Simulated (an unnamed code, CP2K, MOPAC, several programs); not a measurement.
Energy against volume for RbZnF3 in the cubic perovskite structure, at fixed shape and fractional coordinates, computed by several methods (PBE and r2SCAN, where shown, with plane waves in the unnamed code); the cell shown is that of r2SCAN. It is cubic, Pm-3m (No. 221); a = 4.107 Å in the conventional setting, 13.85 Å³ an atom. Rb has 12 F at 2.90 Å; Zn has 6 F at 2.05 Å; F has 2 Zn at 2.05 Å and 4 Rb at 2.90 Å. All values are calculated for a non-magnetic cell, which may be hypothetical. Energies count from each curve's lowest point; fits are third-order Birch-Murnaghan.

```
Rb Zn F
1.0
     4.10679    0.00000    0.00000
     0.00000    4.10679    0.00000
     0.00000    0.00000    4.10679
Rb Zn F
1 1 3
Direct
  0.00000 0.00000 0.00000
  0.50000 0.50000 0.50000
  0.50000 0.50000 0.00000
  0.50000 0.00000 0.50000
  0.00000 0.50000 0.50000
```

PM7 (MOPAC), on the shape of the cell shown, as a cluster of 40 atoms at the zone centre:

| V (Å³/atom) | E (meV/atom) |
| --- | --- |
| 12.190 | 322.99 |
| 13.022 | 160.58 |
| 13.853 | 61.91 |
| 14.684 | 10.20 |
| 15.515 | 0.00 |

The lowest point is an end point, so the minimum isn't bracketed.

r2SCAN, on the shape of its own relaxed cell:

| V (Å³/atom) | E (meV/atom) |
| --- | --- |
| 13.022 | 14.68 |
| 13.437 | 3.46 |
| 13.853 | 0.00 |
| 14.268 | 3.00 |
| 14.684 | 11.51 |

V₀ = 13.86 Å³ an atom and B₀ = 83 GPa.

light PBE (260 eV, its own mesh), on the shape of the cell shown:
```
V (Å³/atom)  E (meV/atom)
     12.745          0.00
     13.299        131.85
     13.853        110.91
     14.407        134.98
     14.961        109.85
     15.515        159.62
```
The points scatter about a smooth fit, as a low cutoff and a light mesh can make them, so no fit is quoted.

Question: PBE/DZVP (CP2K), on the shape of the cell shown, gives
```tsv
V (Å³/atom)	E (meV/atom)
12.190	141.37
13.022	58.68
13.853	14.84
14.684	0.00
15.515	6.17
```
What equilibrium volume and bulk modulus follow?

Answer: V₀ = 14.82 Å³ an atom and B₀ = 69 GPa.

PBE/SZV (CP2K), on the shape of the cell shown:

| V (Å³/atom) | E (meV/atom) |
| --- | --- |
| 12.190 | 249.00 |
| 13.022 | 125.56 |
| 13.853 | 50.61 |
| 14.684 | 12.00 |
| 15.515 | 0.00 |

The lowest point is an end point, so the minimum isn't bracketed.

Wall times, where recorded: PBE single point in the unnamed code (6 runs, 5 atoms), 0.34 to 0.43 s each on 2 threads; r2SCAN single point in the unnamed code (5 runs, 5 atoms), 2.4 to 2.6 s each on 2 threads. They ran on Arm Neoverse V2. The hosts were shared, and the unnamed code was a development build.
